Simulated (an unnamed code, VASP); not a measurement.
**Al5HO8: VASP beside the unnamed code**

```
CELL_PARAMETERS angstrom
5.61533 0.00000 0.00000
-2.80766 4.86302 0.00000
0.00000 0.00000 8.82410
ATOMIC_POSITIONS crystal
Al 0.33150 0.16575 0.14205
Al 0.66850 0.83425 0.64205
Al 0.83425 0.16575 0.14205
Al 0.16575 0.83425 0.64205
Al 0.33333 0.66667 0.34842
Al 0.66667 0.33333 0.84842
Al 0.66667 0.33333 0.46056
Al 0.33333 0.66667 0.96056
Al 0.83425 0.66850 0.14205
Al 0.16575 0.33150 0.64205
H 0.00000 0.00000 0.91060
H 0.00000 0.00000 0.41060
O 0.16581 0.83419 0.24499
O 0.83419 0.16581 0.74499
O 0.66837 0.83419 0.24499
O 0.33163 0.16581 0.74499
O 0.02907 0.51454 0.50645
O 0.97093 0.48546 0.00645
O 0.48546 0.51454 0.50645
O 0.51454 0.48546 0.00645
O 0.00000 0.00000 0.52259
O 0.00000 0.00000 0.02259
O 0.66667 0.33333 0.25343
O 0.33333 0.66667 0.75343
O 0.16581 0.33163 0.24499
O 0.83419 0.66837 0.74499
O 0.51454 0.02907 0.00645
O 0.48546 0.97093 0.50645
```

Alike in both runs: task electric field gradients; functional PBE; k mesh 4 × 4 × 2; no spin polarisation.

|  | VASP | unnamed code |
| --- | --- | --- |
| version | VASP 6.6.1 | unnamed code |
| potentials or method | VASP PAW PBE potentials, release 64 (Al, H, O) | plane-wave PAW, scalar-relativistic |
| plane-wave cutoff (eV) | 520 | 420 |
| occupations | gaussian, width 0.01 eV | fixed |
| valence electrons in the cell | 128 | 128 |

The unnamed code gave:

- gap on the k mesh at the Fermi level (eV): 4.87
- rms of the force components (eV/Å): 0.003
- Vzz of the field gradient on the site that differs most (V/Å²): 102.6

Task: What did VASP give for the same quantities?

Result: gap on the k mesh at the Fermi level (eV): 4.87; rms of the force components (eV/Å): 0.014; Vzz of the field gradient on the site that differs most (V/Å²): 99.7.

Atom by atom the forces differ by 0.015 eV/Å (rms over components).

PBE gaps usually lie below the measured ones, often by a third to a half.

How long it took:

|  | VASP | unnamed code |
| --- | --- | --- |
| wall time | not given | 199 s |
| run on | 1 core | 1 thread |
| processor | Intel Xeon 6975P-C (Granite Rapids) | Arm Neoverse V1 |
| launch command | `mpirun -np 1 vasp_std > vasp.out` | `dft run input.yaml --threads 1 --pin off --max-ram 3072MiB --backend cpu --events-out ev --progress --plain --runs-dir out` |

Each run was timed once on a shared host, so it is rough. A run may also have computed things that aren't shown. The unnamed code was a development build.
